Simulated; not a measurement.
An input:

```yaml
crystal:
  lattice:
    - [4.2818601595, 0.0, 0.0]
    - [-2.1409300798, 3.7081996735, 0.0]
    - [0.0, 0.0, 2.5381380455]
  atoms:
    - { symbol: Pd, position: [0.0, 0.0, 1.0], spin: 0.291 }
    - { symbol: Pd, position: [0.3333333333, 0.6666666667, 0.5], spin: 0.241 }
    - { symbol: Pd, position: [0.6666666667, 0.3333333333, 0.5], spin: 0.241 }
hamiltonian:
  xc: r2scan
  pseudopotentials:
    kind: paw
    paw:
      Pd: "pseudopotentials/Pd.paw"
basis:
  ecutwfc: 500
  fft_grid_basis: typed
kpoints:
  mp_grid: { grid: [9, 9, 13], shift: [0, 0, 0] }
magnetization:
  spin_polarized: true
scf:
  occupations: { method: fermi_dirac, width: 0.05 }
  lower_state_search: "off"
output:
  stress: true
```

Terminal output

```
Engine: dft, x86_64-unknown-linux-gnu
Pseudopotentials: kind: paw
Pseudopotential: Pd, paw, valence charge 18, recommended cutoff 500 eV (meta_gga) 
Functional definition: r2SCAN
  parameter k0 = 0.174
  parameter k1 = 0.065
  parameter a1 = 4.9479
  exchange = r2scan_x(k0 = k0, k1 = k1, a1 = a1)
  correlation = r2scan_c
Crystal: 3 atoms, lattice volume = 40.301 Å³
Basis set: ecut = 500 eV, 1023 PW (Γ), exchange–correlation on 128×128×80 points (64 copies of the dense FFT grid, shifted against one another)
Bands: 33, of which v1, the nominal top of the filled ones, is band 27 counted from 1 (26 counted from 0)
Symmetry: 24 space group operations
Space group: P6/mmm (ITA 191), of the structure as read, at distance tolerance 3.4e-5 Å
Magnetic group: BNS 191.233 (UNI 1463), of the structure as read, at distance tolerance 3.4e-5 Å
k-points: 84 of 1053
Non-local potential: Pd, projectors of the file, l = 0: 2, l = 1: 2, l = 2: 2, l = 3: 1
PAW form: soft (Blöchl's): semilocal exchange-correlation on the pseudo side does not see the compensation charge
PAW frozen core: Pd, regenerated for the run's functional (the file was generated under x = pbe(κ = 0.804, μ = 0.2195149727645171), c = pbe(β = 0.06672455060314922))
PAW one-centre angular grid: Pd, 590 points (default); XC on 160 Gauss nodes
Initial density: superposition of atomic densities (chi_scale 0.1, normalization cell)
Starting moments: Σ|m| = 0.773 μB on 3 of 3 sites
Initial wavefunctions: pseudopotential atomic-orbital guess
Functional: x = r2scan, c = r2scan; τ floored in thin density (d = 2e-4 eV/Å³)
SCF iter   1: F=-20953.726889 eV  HF=-20957.888835 eV  |F-HF|=4.16e0  |Δ(HF+E_count)|=         —  Δρ=6.62e-2 (↑6.62e-2 ↓6.20e-2)  dr2=6.21e0  dr2_τ=1.92e-2  dr2_m=8.78e-3  M=0.620 μB ∫|m|=0.629 μB  β_m=0.30  ethr=3.10e-3  ⟨swp⟩=5.8  Hψ=21245  notcnv=0
SCF iter   2: F=-20955.606571 eV  HF=-20956.749242 eV  |F-HF|=1.14e0  |Δ(HF+E_count)|=    1.14e0  Δρ=3.96e-2 (↑3.96e-2 ↓3.77e-2)  dr2=2.23e0  dr2_τ=2.92e-2  dr2_m=4.27e-3  M=0.608 μB ∫|m|=0.627 μB  β_m=0.30  ethr=3.10e-3  ⟨swp⟩=2.6  Hψ=10983  notcnv=0  defer=148  κ⁻¹=1.0e0(r=1)
SCF iter   3: F=-20956.319743 eV  HF=-20956.341748 eV  |F-HF|=2.20e-2  |Δ(HF+E_count)|=   4.07e-1  Δρ=1.48e-2 (↑1.16e-2 ↓1.48e-2)  dr2=2.17e-1  dr2_τ=1.23e-2  dr2_m=4.54e-3  M=0.570 μB ∫|m|=0.598 μB  β_m=0.30  ethr=3.10e-3  ⟨swp⟩=2.0  Hψ=9393  notcnv=0  defer=148  κ⁻¹=3.9e-2(r=2)
SCF iter   4: F=-20956.402925 eV  HF=-20956.386443 eV  |F-HF|=1.65e-2  |Δ(HF+E_count)|=   4.47e-2  Δρ=1.07e-2 (↑9.31e-3 ↓1.07e-2)  dr2=9.71e-2  dr2_τ=3.60e-3  dr2_m=9.80e-4  M=0.596 μB ∫|m|=0.626 μB  β_m=1.00  ethr=4.01e-4  ⟨swp⟩=2.0  Hψ=8300  notcnv=0  defer=159  κ⁻¹=2.8e-3(r=3)
SCF iter   5: F=-20956.427774 eV  HF=-20956.438095 eV  |F-HF|=1.03e-2  |Δ(HF+E_count)|=   5.17e-2  Δρ=4.52e-3 (↑4.52e-3 ↓3.59e-3)  dr2=1.86e-2  dr2_τ=5.50e-4  dr2_m=3.87e-4  M=0.608 μB ∫|m|=0.648 μB  β_m=0.30  ethr=1.80e-4  ⟨swp⟩=2.1  Hψ=9323  notcnv=0  defer=159  κ⁻¹=4.1e-5(r=4)
SCF iter   6: F=-20956.434396 eV  HF=-20956.437678 eV  |F-HF|=3.28e-3  |Δ(HF+E_count)|=   4.18e-4  Δρ=2.19e-3 (↑1.55e-3 ↓2.19e-3)  dr2=4.52e-3  dr2_τ=1.95e-4  dr2_m=2.01e-4  M=0.611 μB ∫|m|=0.652 μB  β_m=1.20  ethr=3.45e-5  ⟨swp⟩=2.0  Hψ=10620  notcnv=0  defer=159
Mixer restart at iter 6: flushing history
spin-set hold released at iteration 6 (site moments contracting): the magnetisation degrees of freedom join the quasi-Newton model from the next iteration; the mixer history was flushed
SCF iter   7: F=-20956.436110 eV  HF=-20956.436523 eV  |F-HF|=4.13e-4  |Δ(HF+E_count)|=   1.15e-3  Δρ=1.02e-3 (↑5.95e-4 ↓1.02e-3)  dr2=1.02e-3  dr2_τ=3.76e-5  dr2_m=6.24e-5  M=0.624 μB ∫|m|=0.668 μB  β_m=1.20  ethr=8.36e-6  ⟨swp⟩=2.0  Hψ=8481  notcnv=0  defer=159  κ⁻¹=1.0e0(r=1)
SCF iter   8: F=-20956.435107 eV  HF=-20956.436803 eV  |F-HF|=1.70e-3  |Δ(HF+E_count)|=   2.80e-4  Δρ=1.08e-3 (↑8.62e-4 ↓1.08e-3)  dr2=2.24e-3  dr2_τ=4.10e-5  dr2_m=3.01e-5  M=0.632 μB ∫|m|=0.677 μB  β_m=1.20  ethr=1.89e-6  ⟨swp⟩=2.1  Hψ=8016  notcnv=0  defer=159  κ⁻¹=2.9e-1(r=2)
SCF iter   9: F=-20956.436956 eV  HF=-20956.436704 eV  |F-HF|=2.52e-4  |Δ(HF+E_count)|=   9.94e-5  Δρ=3.37e-4 (↑2.89e-4 ↓3.37e-4)  dr2=3.87e-5  dr2_τ=3.11e-6  dr2_m=1.04e-5  M=0.637 μB ∫|m|=0.683 μB  β_m=1.20  ethr=1.89e-6  ⟨swp⟩=1.5  Hψ=6428  notcnv=0  defer=159  κ⁻¹=1.8e-3(r=3)
SCF iter  10: F=-20956.436992 eV  HF=-20956.436863 eV  |F-HF|=1.28e-4  |Δ(HF+E_count)|=   1.59e-4  Δρ=1.82e-4 (↑1.82e-4 ↓1.66e-4)  dr2=1.05e-5  dr2_τ=8.91e-7  dr2_m=2.62e-6  M=0.647 μB ∫|m|=0.694 μB  β_m=1.20  ethr=7.17e-8  ⟨swp⟩=2.1  Hψ=8290  notcnv=0  defer=159  κ⁻¹=3.6e-4(r=4)
SCF iter  11: F=-20956.437020 eV  HF=-20956.436995 eV  |F-HF|=2.51e-5  |Δ(HF+E_count)|=   1.32e-4  Δρ=6.86e-5 (↑5.59e-5 ↓6.86e-5)  dr2=4.17e-7  dr2_τ=6.79e-8  dr2_m=9.17e-7  M=0.659 μB ∫|m|=0.707 μB  β_m=1.20  ethr=1.94e-8  ⟨swp⟩=2.0  Hψ=9993  notcnv=0  defer=159  κ⁻¹=2.1e-5(r=5)
SCF iter  12: F=-20956.437023 eV  HF=-20956.437003 eV  |F-HF|=1.97e-5  |Δ(HF+E_count)|=   8.18e-6  Δρ=6.39e-5 (↑5.58e-5 ↓6.39e-5)  dr2=3.38e-7  dr2_τ=7.74e-8  dr2_m=8.81e-7  M=0.661 μB ∫|m|=0.709 μB  β_m=1.20  ethr=1.85e-10  ⟨swp⟩=4.0  Hψ=17718  notcnv=0  κ⁻¹=1.1e-6(r=6)
SCF iter  13: F=-20956.437029 eV  HF=-20956.437017 eV  |F-HF|=1.22e-5  |Δ(HF+E_count)|=   1.33e-5  Δρ=5.01e-5 (↑4.73e-5 ↓5.01e-5)  dr2=2.47e-7  dr2_τ=4.95e-8  dr2_m=5.82e-7  M=0.666 μB ∫|m|=0.715 μB  β_m=1.20  ethr=6.26e-10  ⟨swp⟩=2.0  Hψ=9998  notcnv=0  defer=159  κ⁻¹=5.2e-7(r=7)
SCF iter  14: F=-20956.437036 eV  HF=-20956.437032 eV  |F-HF|=3.39e-6  |Δ(HF+E_count)|=   1.59e-5  Δρ=2.24e-5 (↑1.77e-5 ↓2.24e-5)  dr2=7.09e-8  dr2_τ=7.44e-9  dr2_m=8.15e-8  M=0.675 μB ∫|m|=0.725 μB  β_m=1.20  ethr=1.85e-10  ⟨swp⟩=2.3  Hψ=22527  notcnv=0  κ⁻¹=4.2e-7(r=8)
SCF iter  15: F=-20956.437037 eV  HF=-20956.437037 eV  |F-HF|=6.47e-7  |Δ(HF+E_count)|=   4.29e-6  Δρ=6.95e-6 (↑4.69e-6 ↓6.95e-6)  dr2=7.97e-9  dr2_τ=7.75e-10  dr2_m=8.55e-9  M=0.679 μB ∫|m|=0.730 μB  β_m=1.20  ethr=1.31e-10  ⟨swp⟩=4.0  Hψ=17974  notcnv=0  κ⁻¹=5.9e-7(r=8)
iter 16 did not close the SCF: its close was put off for a magnetic moment that had not settled (scf_convergence_deferred on its scf_iter line)
SCF iter  16: F=-20956.437038 eV  HF=-20956.437037 eV  |F-HF|=1.46e-7  |Δ(HF+E_count)|=   6.65e-7  Δρ=2.72e-6 (↑2.63e-6 ↓2.72e-6)  dr2=2.42e-9  dr2_τ=2.16e-10  dr2_m=1.37e-9  M=0.681 μB ∫|m|=0.732 μB  β_m=1.20  ethr=1.48e-11  ⟨swp⟩=4.0  Hψ=16531  notcnv=0  κ⁻¹=5.6e-7(r=8)
iter 17 did not close the SCF: its close was put off for a magnetic moment that had not settled (scf_convergence_deferred on its scf_iter line)
SCF iter  17: F=-20956.437038 eV  HF=-20956.437038 eV  |F-HF|=2.51e-8  |Δ(HF+E_count)|=   1.44e-7  Δρ=1.48e-6 (↑1.48e-6 ↓1.39e-6)  dr2=4.39e-10  dr2_τ=6.29e-11  dr2_m=4.17e-10  M=0.681 μB ∫|m|=0.732 μB  β_m=1.20  ethr=4.49e-12  ⟨swp⟩=1.0  Hψ=16394  notcnv=0  κ⁻¹=1.3e-5(r=8)
SCF iter  18: F=-20956.437038 eV  HF=-20956.437038 eV  |F-HF|=2.46e-9  |Δ(HF+E_count)|=   2.62e-8  Δρ=5.92e-7 (↑4.64e-7 ↓5.92e-7)  dr2=9.79e-11  dr2_τ=7.19e-12  dr2_m=4.97e-11  M=0.682 μB ∫|m|=0.733 μB  ethr=1.00e-12  ⟨swp⟩=1.0  Hψ=17692  notcnv=0
SCF 1 converged in 18 iterations: F = -20956.437038 eV  dr2 = 9.79e-11
this state was not tested for a lower state beside it, because the mixer in use, unlike msr1, does not test its closes by its own steps (another_mixer; see scf.mixing.algorithm and scf.lower_state_search)
SCF converged after 18 iterations
Magnetization: 0.6817 μB (27.3408 up, 26.6592 down)
Absolute magnetization: 0.7327 μB (∫|ρ↑−ρ↓|, with the PAW one-centre terms)
Spin contamination: 0.0024 ħ² per cell (⟨S²⟩ above its minimum at these occupations)
Per-site moments (μB) at R_I (Å): [(0.23076002317928435, 1.0469819437687502), (0.23295157385837373, 1.0197549102234293), (0.23295157385837367, 1.0197549102234293)]
Free energy (F): -20956.437038 eV
Harris-Foulkes:  -20956.437038 eV  (|F-HF|=2.46e-9)
Internal energy: -20956.398560 eV  (E = F + TS)
E sigma→0 (E₀):  -20956.417799 eV
Entropy (-TS):   -0.038478 eV (-12.826 meV/atom)
Fermi energy:    22.234442 eV
--- Per-component energies (eV) ---
  E_band       = -341.122887
  E_kinetic    = 1556.936474
  E_local      = -4891.831378  (includes V_loc(G=0)·N_el)
  E_nonlocal   = 653.589415
  E_hartree    = 2018.651476
  E_xc         = -484.858857
  E_vxc        = -703.269712  (∫ρ·V_xc dr)
  E_paw        = -11317.669789  (= ΣΔE_a)
  E_vpaw       = -1045.366149  (= ΣTr[D̂ρ^β])
  E_aug_tail   = 0.000328  (compensation charges beyond the density's cutoff)
  E_vtau       = 51.515266  (kinetic-family band-sum trace: ∫τ·v_τ [+ j·A + Jᵃ·Aᵃ] dr)
  E_ewald      = -8489.859969
  E_core_change = -1.356260  (= ΣΔE_core)
  E_smearing   = -0.038478  (= −TS)
  E_closure    = -0.000000  (closes the sum)
  Σ components = -20956.437038   (vs F -20956.437038, Δ=0.00e0)
--- Stress (GPa, compression-positive) ---
       31.541636      -0.000000       0.000000
       -0.000000      31.541636       0.000000
        0.000000       0.000000      32.802577
  P = ⅓ Tr σ = 31.9619 GPa (319.619 kbar)
```

Launched by

```sh
dft run input.yaml --threads 1 --pin off --max-ram 3584MiB --backend cpu --events-out ev --progress --plain --runs-dir out
```

On 1 thread of Intel(R) Xeon(R) Platinum 8259CL CPU @ 2.50GHz (Skylake/Cascade Lake) (shared host) this took about 76 s of wall time and 75 s of CPU time.
